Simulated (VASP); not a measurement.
GaAs in VASP: convergence with k mesh

Input of the first run (k mesh 1 × 2 × 2); the others differ in this setting and in those tied to it:

The input INCAR:

```
SYSTEM = GaAs
PREC = Accurate ; ENCUT = 520
EDIFF = 1E-6 ; ISMEAR = 0
SIGMA = 0.02 ; LREAL = .False.
LASPH = .True. ; NELM = 60
ALGO = Normal ; ISIF = 2
LWAVE = .False. ; LCHARG = .False.
GGA = PE ; NBANDS = 16
```

KPOINTS

```
Automatic mesh
0
Gamma
  1 2 2
  0 0 0
```

Contents of POSCAR:

```
GaAs
1.0
    5.4563277200      0.0000000000      0.0000000000
    0.0000000000      2.4542578700      2.0771624700
    0.0000000000     -2.4542578700      2.0771624700
Ga As
1 1
Direct
    0.0000000000      0.1380064600      0.1380064600
    0.0000000000      0.6942999900      0.6942999900
```

Potentials or basis: VASP PAW PBE potentials, release 64 (Ga_d, As).

Launch:

```console
$ cat potpaw_PBE.64/Ga_d/POTCAR potpaw_PBE.64/As/POTCAR > POTCAR
$ mpirun -np 1 vasp_std > vasp.out
```

The cell was built by a generator and needn't be a form met in nature.

Hardware: 1 thread of Intel(R) Xeon(R) Platinum 8488C (Sapphire Rapids), on a shared host.

Task: The values tried are 1 × 2 × 2, 2 × 3 × 3, 2 × 4 × 4, 3 × 5 × 5, 4 × 6 × 6, 5 × 8 × 8, 6 × 10 × 10, 7 × 12 × 12, 8 × 14 × 14, loosest first. From which on does the pressure stay within 0.1 GPa of the tightest run that finished?

Result: From 7 × 12 × 12 on.

```tsv
k mesh	energy less the tightest run, at zero smearing (meV/atom)	pressure (GPa)	largest force (eV/Å)	SCF cycles	CPU time (s)	peak memory (GiB)
1 × 2 × 2	1083.30	39.32	13.219	22	7.5	0.15
2 × 3 × 3	180.02	37.94	13.116	14	7.6	0.15
2 × 4 × 4	152.88	36.71	12.854	14	10	0.16
3 × 5 × 5	-9.34	38.26	12.728	14	12	0.16
4 × 6 × 6	-44.84	38.65	12.661	14	19	0.17
5 × 8 × 8	6.19	38.85	12.611	14	36	0.2
6 × 10 × 10	6.32	38.81	12.657	14	50	0.24
7 × 12 × 12	4.52	38.57	12.700	14	67	0.27
8 × 14 × 14	0.00	38.63	12.651	15	160	0.37
```

Not settled before the last step: the energy (to 1 meV/atom), the largest force (to 0.005 eV/Å). Meshes of other sizes hit other points, so gaps and Fermi surfaces needn't settle smoothly. The tightest run that finished is the yardstick and may itself not be fully converged.

Caveat, for the tightest run too: the pressure on the cell as given is tens of GPa; this functional lacks dispersion, which binds the layers, so the pressure and a relaxed spacing across them are unreliable; forces of over 1 eV/Å show positions far from the minimum, so gaps and moduli don't describe the material at rest.
